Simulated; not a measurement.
**BeTe**

```
CELL_PARAMETERS angstrom
3.99070 0.00000 0.00000
-1.99535 3.45605 0.00000
0.00000 0.00000 6.58567
ATOMIC_POSITIONS crystal
Be 0.33333 0.66667 0.00121
Be 0.66667 0.33333 0.50121
Te 0.33333 0.66667 0.37479
Te 0.66667 0.33333 0.87479
```

Atom numbers follow the list: Be1, Be2, Te3, Te4.

The cell was built from the wurtzite type and relaxed in the same program, and has space group P6_3mc; it needn't be a known or the stable phase.

Spin–orbit coupling is left out, though it moves levels of the heavy atoms by tenths of an eV or more.

Methods: DFT, PBE, all-electron LAPW, scalar-relativistic; DFT, PBE, PAW with the program's default frozen-core files, scalar-relativistic; DFT, PBE, all-electron PAW with datasets made for the crystal, scalar-relativistic.

For LAPW: a Γ-centred 9×9×5 k mesh, Fermi–Dirac smearing of 0.03 eV, basis error target 1 meV/atom, no spin polarisation. PAW takes a cutoff of 420 eV at this cell. The crystal-made all-electron datasets (AE datasets) take a cutoff of 180 eV at this cell. The runs share mesh, smearing and spin set-up. Values come from LAPW unless marked.

No spin–orbit coupling: at heavy atoms the gradients can be off by tens of per cent for that reason.

* Band gap: 2.24 eV, indirect from Γ to M (0.5, 0, 0)
* Smallest direct gap on the path: 2.73 eV
* Bader charges (from the PAW run): Be1 +1.47, Te3 -1.47 e
* Pressure at this cell: 0.00 GPa
* Volume per atom: 153.2 bohr³

Problem. Field gradients Vzz (crystal-made datasets): what does the calculation give?

Solution. Be1 0.01 (η = 0.00), Te3 1.54 (η = 0.00) in 10²¹ V/m².

Problem. Löwdin charges (with 0.79 e of the cell spilling out of the atomic basis, so their sizes and signs hang on that basis): what does the calculation give?

Solution. Be1 1.29, Te3 -0.90 e.

Cost: 3 timed runs behind this (inputs of 4 atoms) took 20 to 48 s of wall time each, on one thread (processor not recorded). The program was a development build.
